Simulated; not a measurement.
A Si vacancy and a C vacancy, 7.78 Å apart on the ideal sites in 4H-SiC, 94 atoms, charge 0 (k site)

All numbers come from an electronic-structure code (PAW, plane waves, no spin–orbit coupling) at the single k point (¼, ¼, ¼) without its symmetry partners. The atoms were relaxed with PBEsol in a fixed cell; other functionals are single points on those atoms unless said otherwise. The valence top and gap of the host come from its small cell on a dense mesh, with the band extrema sought between the mesh points, lined up by the mean potential, PBEsol gap 2.12 eV, r²SCAN gap 2.60 eV.

Cell: a = 9.234 Å, b = 10.663 Å, c = 10.076 Å, α = 90.00°, β = 90.00°, γ = 90.00°.

Nearest atoms after relaxation, from the placed atom (for vacancies from the middle of the vacant sites): Si at 0.93 Å, C at 0.94 Å, Si at 2.36 Å, C at 2.37 Å, C at 2.37 Å, Si at 2.38 Å, C at 2.38 Å, Si at 2.39 Å.

Chemical potentials μ are those of reference phases of the elements at zero temperature by the same functional (the usual solids, diamond for C, grey Sn, and the molecules H2, N2, O2, F2, Cl2, Br2 and S8).

| functional | E(defect) − E(host) − Σ nμ + q·E_VBM (eV) | monopole (eV) | alignment (eV) | formation energy at E_F = VBM (eV) | moment (μB) | wall time, shared host |
| --- | --- | --- | --- | --- | --- | --- |
| PBEsol | 11.48 | 0.00 | 0.00 | 11.48 | 2.0 | 12 s on NVIDIA GB300 (relaxation) |

Q: Estimate the formation energy and moment that r²SCAN gives on these atoms.

A: 11.88 eV at E_F = VBM, moment 2.0 μB.

r²SCAN one-electron levels near the gap (the ten most localised at most), from the host's valence top:

| level (eV) | spin | filling | atoms sharing it | element of the atom with most weight |
| --- | --- | --- | --- | --- |
| 0.16 | down | 1.00 | 12.4 | C |
| 0.21 | up | 1.00 | 8.3 | C |
| 0.68 | up | 1.00 | 7.8 | C |
| 0.99 | up | 1.00 | 5.3 | C |
| 1.42 | down | 1.00 | 7.8 | C |
| 1.69 | down | 0.00 | 12.6 | C |
| 1.81 | up | 0.00 | 9.9 | Si |
| 2.00 | up | 0.00 | 11.8 | Si |
| 2.13 | up | 0.00 | 11.8 | Si |
| 2.13 | down | 0.00 | 11.8 | Si |

All elements are taken at their own reference at once; growth conditions shift these energies, within the limits that competing phases set.

One k point and a cell of this size can leave errors of several tenths of an eV in such numbers.
